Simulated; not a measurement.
These are results of an electronic-structure code, DFT PBE, scalar-relativistic, plane waves, PAW, and for the lanthanide a 4f-in-core norm-conserving potential, not measurements. Settings: cutoff 660 eV, Γ-centred meshes spaced at most about 0.3 Å⁻¹, and about 0.25 Å⁻¹ or finer for metals (2π included), Gaussian smearing. No spin polarisation.

All energies are static (0 K, no zero-point motion).

Two forms of LiPr3N2 were relaxed alike.

A.

```yaml
crystal:
  lattice:
    - [3.61916, 0.00000, 0.00000]
    - [0.00000, 4.39683, 3.89134]
    - [0.00000, -4.39683, 3.89134]
  atoms:
    - { symbol: Li, position: [0.50000, 0.20052, 0.20052] }
    - { symbol: Pr, position: [0.50000, 0.82038, 0.82038] }
    - { symbol: Pr, position: [0.00000, 0.68413, 0.28564] }
    - { symbol: Pr, position: [0.00000, 0.28564, 0.68413] }
    - { symbol: N, position: [0.50000, 0.48215, 0.48215] }
    - { symbol: N, position: [0.00000, 0.02645, 0.02645] }
```

B.

```yaml
crystal:
  lattice:
    - [-2.45974, 2.45974, 6.01615]
    - [2.45974, -2.45974, 6.01615]
    - [2.45974, 2.45974, -6.01615]
  atoms:
    - { symbol: Li, position: [0.00000, 0.00000, 0.00000] }
    - { symbol: Pr, position: [0.75000, 0.25000, 0.50000] }
    - { symbol: Pr, position: [0.25000, 0.75000, 0.50000] }
    - { symbol: Pr, position: [0.50000, 0.50000, 0.00000] }
    - { symbol: N, position: [0.69827, 0.69827, 0.00000] }
    - { symbol: N, position: [0.30173, 0.30173, 0.00000] }
```

Problem. Which form is favoured at zero pressure, and by what margin per atom?

Solution. B is lower, by 31 meV/atom. A has space group Amm2 (No. 38), 20.6 Å³/atom and no gap on its mesh; B has space group I4/mmm (No. 139), 24.3 Å³/atom and no gap. Counting N atoms around Li and Pr (those within 1.25 times the shortest such distance or 1.15 times the sum of covalent radii, 1.27 where that leaves under three; a plus sign parts nearer from farther groups; the shortest distance is added where it exceeds 1.18 times the sum of covalent radii; a slash parts the counts of unlike sites), A has Li 3, Pr 3 and B has Li 2+8 from 3.6 Å, Pr 2/4. The lower one is the more open, so pressure narrows the difference. Both come from invented guesses. The lowest form computed isn't among them: it has space group P-3m1 (No. 164), 23.5 Å³/atom and lies 113 meV/atom below the best shown.

Cells relaxed within their symmetry can be saddle points. Some types were kept out of the candidates beforehand, so the set may lack a known form.

The lanthanide is trivalent by construction, without f bands, f moments or other valences.
